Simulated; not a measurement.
## ⁷⁵As nuclear quadrupole resonance in InAs under strain

Cell: a structure deposited in the COD, relaxed with PBE at fixed cell and then changed (z stretched by 1 %, ions relaxed).

```yaml
crystal:
  lattice:
    - [0.00000, 3.02900, 3.05929]
    - [3.02900, 0.00000, 3.05929]
    - [3.02900, 3.02900, 0.00000]
  atoms:
    - { symbol: In, position: [0.00000, 0.00000, 0.00000] }
    - { symbol: As, position: [0.25000, 0.25000, 0.25000] }
```

Atoms are numbered from 1 in the order listed; like atoms form one site, named after its first atom.

Level of theory: DFT, PBE, plane waves and PAW, scalar-relativistic, 420 eV cutoff, Γ-centred 13×13×13 k-points, Fermi–Dirac smearing 0.05 eV.

⁷⁵As: I = 3/2, Q = 311.0 mb (year-2017 value). Static lattice, zero field.

Task: At which frequencies do the ⁷⁵As NQR lines lie?

Result: For I = 3/2 there is one line, ν = (|C_Q|/2)(1 + η²/3)^½.

```
site  atoms  V_zz (10²¹ V/m²)  C_Q (MHz)     η  line frequencies (MHz)
  As      2              0.24       1.84  0.00                   0.918
```

An axis of threefold or higher order runs through As, so V_zz lies along it and η is zero.

The run finds no gap above 0.1 eV (a metal, or nearly one), so the gradients can move by 10 % or more with the k-mesh. Without spin–orbit coupling (the program notes it for In) the gradients can shift by some per cent, and by up to a factor of two, as the program warns. Semilocal functionals make gaps too small and can close them, so the real compound need not be a metal.

The relaxation (1 step) took 16 s of wall time (16 s of CPU time) and 0.59 GiB at its peak, on 1 thread of Intel Xeon Platinum 8488C (Sapphire Rapids) (x86_64; 16 cores open to the job, memory cap 3.0 GiB, no GPU), a shared host with a load of 0.2 a core.
